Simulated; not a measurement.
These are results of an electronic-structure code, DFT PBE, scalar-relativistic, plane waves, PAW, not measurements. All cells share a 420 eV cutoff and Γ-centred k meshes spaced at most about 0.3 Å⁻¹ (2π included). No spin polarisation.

These are static total energies at zero pressure.

Two forms of Na3AlO3 were relaxed alike.

A.

```
Na Al O
1.0
     6.96243    0.00000    0.00000
    -3.48121    6.02964    0.00000
     0.00000    0.00000    4.92531
Na Al O
6 2 6
Direct
  0.66204 0.74964 0.75000
  0.08760 0.33796 0.75000
  0.25036 0.91240 0.75000
  0.33796 0.25036 0.25000
  0.91240 0.66204 0.25000
  0.74964 0.08760 0.25000
  0.66667 0.33333 0.75000
  0.33333 0.66667 0.25000
  0.40292 0.29646 0.75000
  0.70354 0.10646 0.75000
  0.89354 0.59708 0.75000
  0.10646 0.40292 0.25000
  0.59708 0.70354 0.25000
  0.29646 0.89354 0.25000
```

B.

```
Na Al O
1.0
     5.10358    2.94656    1.20839
    -5.10358    2.94656    1.20839
     0.00000   -5.89311    1.20839
Na Al O
3 1 3
Direct
  0.04994 0.57543 0.57543
  0.57543 0.04994 0.57543
  0.57543 0.57543 0.04994
  0.92175 0.92175 0.92175
  0.69851 0.98943 0.98943
  0.98943 0.69851 0.98943
  0.98943 0.98943 0.69851
```

Question: Which form is favoured at zero pressure, and by what margin per atom?

Answer: B is lower, by 17 meV/atom. A has space group P6_3/m (No. 176), 14.8 Å³/atom and a gap of 2.03 eV on its mesh; B has space group R3m (No. 160), 15.6 Å³/atom and a gap of 2.03 eV. Counting O atoms around Al and Na (those within 1.25 times the shortest such distance or 1.15 times the sum of covalent radii; a plus sign parts nearer from farther groups), A has Na 4+1, Al 3 and B has Na 4, Al 3. The lower one is the more open, so pressure narrows the difference. In A, around Na lie 2 O at 2.33–2.35 Å, 2 O at 2.50 Å, 1 O at 2.74 Å and 1 Al at 2.91 Å; Al has 3 O at 1.72 Å and 3 Na at 2.91 Å; O is surrounded by 1 Al at 1.72 Å, 2 Na at 2.33–2.35 Å, 2 Na at 2.50 Å and 1 Na at 2.74 Å. In B, around Na lie 2 O at 2.26–2.30 Å, 2 O at 2.51 Å and 1 Al at 2.88 Å; Al has 3 O at 1.72 Å and 3 Na at 2.88 Å; around O lie 1 Al at 1.72 Å, 2 Na at 2.26–2.30 Å and 2 Na at 2.51 Å. Both come from invented guesses. The lowest form computed isn't among them: it has space group C2/m (No. 12), 14.3 Å³/atom and lies 118 meV/atom below the best shown.

Kohn–Sham gaps at this level usually fall short of measured ones. Cells relaxed within their symmetry can be saddle points. Some structure types and database cells were kept out of the candidates from the start, so a known form may be missing.
